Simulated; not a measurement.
**CsAuCl4: reading a single point**

```xyz
12
Lattice="0.0000 5.9106 0.0000 1.3476 -2.9553 6.1182 9.7742 0.0000 0.0000" Properties=species:S:1:pos:R:3 pbc="T T T"
Cl    1.4638    1.7395    0.2288
Cl    4.7710    1.7395    5.8894
Cl    9.6581    1.2158    5.8894
Cl    6.3509    1.2158    0.2288
Cs    8.0045    2.8152    3.0591
Cs    3.1174    0.1401    3.0591
Cl    9.5959   -0.1241    2.2699
Cl    6.4131   -0.1241    3.8484
Cl    1.5260    3.0794    3.8484
Cl    4.7088    3.0794    2.2699
Au    0.0000    0.0000    0.0000
Au    4.8871    2.9553    0.0000
```

Single point with PBE, no spin polarisation. Cutoff 420 eV, PAW datasets, 5×5×3 Γ-centred k mesh, gaussian filling (width 0.1608 eV).

Question: Is the cell too large or too small?

Answer: The pressure is 3.4 GPa (compression positive), so with the atoms held at these fractions the cell would first expand.

Question: How is the charge shared?

Answer: Bader charges in e: Cs +0.86, Au +0.77, Cl -0.41. In the mean Cs gives up most and Cl takes most.

Question: Describe some of the short contacts.

Answer: Cl–Au at 2.28 Å: least valence density 0.76 e/Å³ and ELF 0.39 there. Cs–Cl at 3.40 Å: least valence density 0.09 e/Å³ and ELF 0.06 there, a closed-shell (ionic or weak) contact. Both are smooth PAW fields, read partly inside the augmentation spheres.

Question: Which atom feels the largest force, and which way?

Answer: The largest is on Cl1 (and as large on other atoms): 0.43 eV/Å, components (0.26, 0.33, 0.07). It makes 176° with the line to a nearest neighbour, Au11 at 2.28 Å, pointing away from it.

Question: Metal or insulator? Give the gap.

Answer: The gap is 1.96 eV, direct at the points sampled. A semilocal functional usually gives too small a gap.

Origin: a known structure type with other elements, at an estimated volume, so it need not be a known compound. Caveats: no spin-orbit coupling, which can shift this gap by tenths of an eV; wide smearing.

Timing: the run behind this (12 atoms in its input) needed 1.8 min (wall time) on one thread (processor not recorded). The program was a development build.
